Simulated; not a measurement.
Run, BaNiF$_{4}$

The input, for the program (plane waves, PAW):

```yaml
crystal:
  lattice:
    - [4.227256, -5.0e-05, -0.034281]
    - [2.113715, -7.38715, 0.042132]
    - [0.047871, 0.047508, -5.907327]
  atoms:
    - { symbol: Ba, position: [0.141121, 0.705177, 0.236835] }
    - { symbol: Ba, position: [0.845976, 0.295334, 0.727622] }
    - { symbol: Ni, position: [0.404275, 0.20329, 0.336806] }
    - { symbol: Ni, position: [0.662379, 0.814675, 0.783905] }
    - { symbol: F, position: [0.295051, 0.424341, 0.484716] }
    - { symbol: F, position: [0.714319, 0.603051, 0.964578] }
    - { symbol: F, position: [0.352993, 0.346393, 0.010325] }
    - { symbol: F, position: [0.619916, 0.693727, 0.493492] }
    - { symbol: F, position: [0.450828, 0.974191, 0.046157] }
    - { symbol: F, position: [0.446096, 0.045692, 0.596691] }
    - { symbol: F, position: [0.889981, 0.149872, 0.236539] }
    - { symbol: F, position: [0.069574, 0.865704, 0.761167] }
kpoints:
  mp_grid: { grid: [5, 3, 3], shift: [0.5, 0.5, 0.5] }
magnetization:
  spin_polarized: false
scf:
  occupations: { method: fermi_dirac }
  lower_state_search: "off"
  max_iter: 200
hamiltonian:
  pseudopotentials: { kind: paw }
  xc: r2scan
basis:
  ecutwfc: 500
  fft_grid_basis: typed
output:
  forces: true
  stress: true
  eigenvalues: true
  bader: true
  populations: true
  elf: true
  write_potential: true
  volumetric_format: npy
  dos:
    e_range: [-12, 8]
    de: 0.05
    projected: { site_lists: { Ba: [Ba], F: [F], Ni: [Ni] } }
checkpoint:
  read: saved_state
```

The run starts from an earlier solution of this cell. 

Excerpt of what it printed:

```
Pseudopotentials: kind: paw
Pseudopotential: Ba, paw, valence charge 10, recommended cutoff 500 eV (meta_gga), Ba.paw
Pseudopotential: Ni, paw, valence charge 18, recommended cutoff 500 eV (meta_gga), Ni.paw
Pseudopotential: F, paw, valence charge 7, recommended cutoff 500 eV (meta_gga), F.paw
Functional definition: r2SCAN
  exchange = r2scan_x(k0 = k0, k1 = k1, a1 = a1)
  correlation = r2scan_c
Crystal: 12 atoms, lattice volume = 184.446 Å³
Basis set: ecut = 500 eV, 4675 PW (Γ), exchange–correlation on 128×240×180 points (64 copies of the dense FFT grid, shifted against one another)
Bands: 68, of which v1, the nominal top of the filled ones, is band 56 counted from 1 (55 counted from 0)
Symmetry: 1 space group operations
Space group: P1 (ITA 1), of the structure as read, at distance tolerance 5.7e-5 Å
k-points: 23 of 45 (time reversal used)
Initial density: read from a saved state, or passed on in memory by an earlier SCF of this step, an earlier step, the calling program or the single point that the run made first
Functional: x = r2scan, c = r2scan; τ floored in thin density (d = 2e-4 eV/Å³)
SCF iter   1: F=-30107.6257 eV  Δρ=2.96e-3  dr2=1.55e-3  dr2_τ=7.23e-3
SCF iter   2: F=-30107.6256 eV  Δρ=2.31e-3  dr2=2.64e-3  dr2_τ=6.39e-5  recentre
SCF iter   3: F=-30107.6268 eV  Δρ=1.29e-3  dr2=5.43e-4  dr2_τ=2.21e-4
SCF iter   4: F=-30107.6271 eV  Δρ=1.53e-4  dr2=2.28e-5  dr2_τ=3.19e-6
SCF iter   5: F=-30107.6272 eV  Δρ=5.73e-5  dr2=3.84e-6  dr2_τ=2.64e-7
SCF iter   6: F=-30107.6272 eV  Δρ=3.40e-5  dr2=1.37e-6  dr2_τ=7.40e-8
SCF iter   7: F=-30107.6272 eV  Δρ=2.26e-5  dr2=4.48e-7  dr2_τ=2.41e-8
SCF iter   8: F=-30107.6272 eV  Δρ=2.02e-5  dr2=6.78e-7  dr2_τ=8.52e-9
SCF iter   9: F=-30107.6272 eV  Δρ=2.29e-5  dr2=8.69e-7  dr2_τ=6.28e-9
SCF iter  10: F=-30107.6272 eV  Δρ=9.41e-6  dr2=1.37e-7  dr2_τ=2.42e-9
SCF iter  11: F=-30107.6272 eV  Δρ=2.87e-6  dr2=9.05e-9  dr2_τ=9.06e-10
Free energy (F): -30107.6272 eV
Harris-Foulkes:  -30107.6272 eV  (|F-HF|=4.34e-9)
Internal energy: -30107.3405 eV  (E = F + TS)
E sigma→0 (E₀):  -30107.4838 eV
Entropy (-TS):   -0.2867 eV (-23.891 meV/atom)
Fermi energy:    6.5938 eV
--- Forces (eV/Å), atoms counted from 1 ---
  atom   1  Ba     0.0995    -0.8743     0.5775
  atom   2  Ba     0.1712     0.5698    -1.2490
  atom   3  Ni    -0.2110     1.8723     3.4841
  atom   4  Ni    -2.6328    -1.9626     0.4278
  atom   5  F     -0.1875    -0.2466    -0.8424
  atom   6  F      0.1000    -0.1267    -0.0783
  atom   7  F     -0.3895    -0.0432    -0.6043
  atom   8  F      0.8977     0.3664    -0.3091
  atom   9  F      0.9877     0.8003    -0.3466
  atom  10  F      0.7774    -0.5003     0.3149
  atom  11  F      0.1075    -0.4355    -1.2489
  atom  12  F      0.2797     0.5805    -0.1257
--- Stress (GPa, compression-positive) ---
       -0.5852      -0.6692      -0.0810
       -0.6692      -4.0658       0.5844
       -0.0810       0.5844      -5.8713
  P = ⅓ Tr σ = -3.5074 GPa (-35.074 kbar)
--- Löwdin populations: 12 sites ---
  site symbol       q [e]
     0     Ba      8.1954
     1     Ba      8.1919
     2     Ni     16.8677
     3     Ni     16.7489
     4      F      7.6923
     5      F      7.7017
     6      F      7.7376
     7      F      7.7194
     8      F      7.6381
     9      F      7.6178
    10      F      7.6742
    11      F      7.6411
  spilling = 0.0051 (of n_electrons = 112.0000)
--- Bader charges: 12 sites ---
  site symbol  charge [e]  shift [e]
     0     Ba      1.7478     0.0000
     1     Ba      1.7359     0.0000
     2     Ni      1.2352     0.0041
     3     Ni      1.3626     0.0063
     4      F     -0.7724     0.0025
     5      F     -0.7803     0.0017
     6      F     -0.8026     0.0000
     7      F     -0.7858     0.0012
     8      F     -0.7282     0.0008
     9      F     -0.7232     0.0020
    10      F     -0.7587     0.0003
    11      F     -0.7303     0.0020
```

Origin: a strained cell with displaced atoms, so it need not be a known compound. Caveats: no spin polarisation, so a magnetic state may lie lower; the k mesh is coarse if the cell is a metal; atoms or cell far from equilibrium.

The run behind this (12 atoms in its input) took 2.8 min of wall time on 2 threads (processor not recorded). The program was a development build.
